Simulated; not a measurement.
# RaCl2 (CdCl2 type): a single-point run

Aim: a sound single-point run of RaCl2 (CdCl2 type). The structure is shown as the input types it.

Method: DFT PBE, scalar-relativistic, plane waves, PAW.

2 further runs of the same task are left out: 2 that didn't finish.

## Step 1: The structure to begin with

It takes space group R-3m (No. 166, trigonal). The conventional cell has a = 4.964 Å, b = 4.964 Å, c = 24.567 Å, α = 90.00°, β = 90.00°, γ = 120.00°. Ra (site symmetry -3m) has 6 Cl at 3.18 Å as nearest neighbours. Cl (site symmetry 3m) has 3 Ra at 3.18 Å as nearest neighbours.

Coordinates:

```
CELL_PARAMETERS angstrom
2.48218 1.43309 8.18908
-2.48218 1.43309 8.18908
0.00000 -2.86617 8.18908
ATOMIC_POSITIONS crystal
Ra 0.00000 0.00000 0.00000
Cl 0.27722 0.27722 0.27722
Cl 0.72278 0.72278 0.72278
```

## Step 2: Input and run

input.yaml reads:

```yaml
crystal:
  lattice:
    - [2.482178189779, 1.433086246029, 8.189079285603]
    - [-2.482178189779, 1.433086246029, 8.189079285603]
    - [0.0, -2.866172492108, 8.189079285594]
  atoms:
    - { symbol: Ra, position: [0.0, 0.0, 0.0] }
    - { symbol: Cl, position: [0.2772195737, 0.2772195737, 0.2772195737] }
    - { symbol: Cl, position: [0.7227804263, 0.7227804263, 0.7227804263] }
basis:
  ecutwfc: 600
  ecutrho_ratio: 5
kpoints:
  mp_grid: { grid: [6, 6, 6] }
hamiltonian:
  xc: pbe
scf:
  occupations: { method: gaussian, width: 0.05 }
  mixing: { algorithm: anderson, beta: 0.001, ndim: 1 }
  max_iter: 80
output:
  forces: true
  stress: true
```

The run is started by

```console
$ dft run input.yaml --threads 2 --pin off --max-ram 3072MiB --backend cpu --events-out ev --progress --plain --runs-dir out
```

**Question.** How will this run end, and is anything wrong with its input?

The run converged and reported no error. Convergence says nothing about whether the input makes sense.

The suspect setting: scf.mixing.algorithm is anderson; scf.mixing.beta is 0.001; scf.mixing.ndim is 1. What could go wrong: mixing too weak. The residual crept for many cycles and then fell at once, which so weak a step can't do by itself: the program changed its mixing. Several mixing settings were changed at once, so this run can't tell how much each is to blame.

Run again and compare: delete scf.mixing.algorithm, scf.mixing.beta and scf.mixing.ndim (the default then holds).

Cost: of two timed runs behind this (inputs of 3 atoms), the shorter took 32 s of wall time and the longer 33 s, on 2 threads of AMD EPYC 7R43 (Zen 3). Of these: PBE single point, 32 s. The hosts were shared, so the times are rough. The program was a development build.
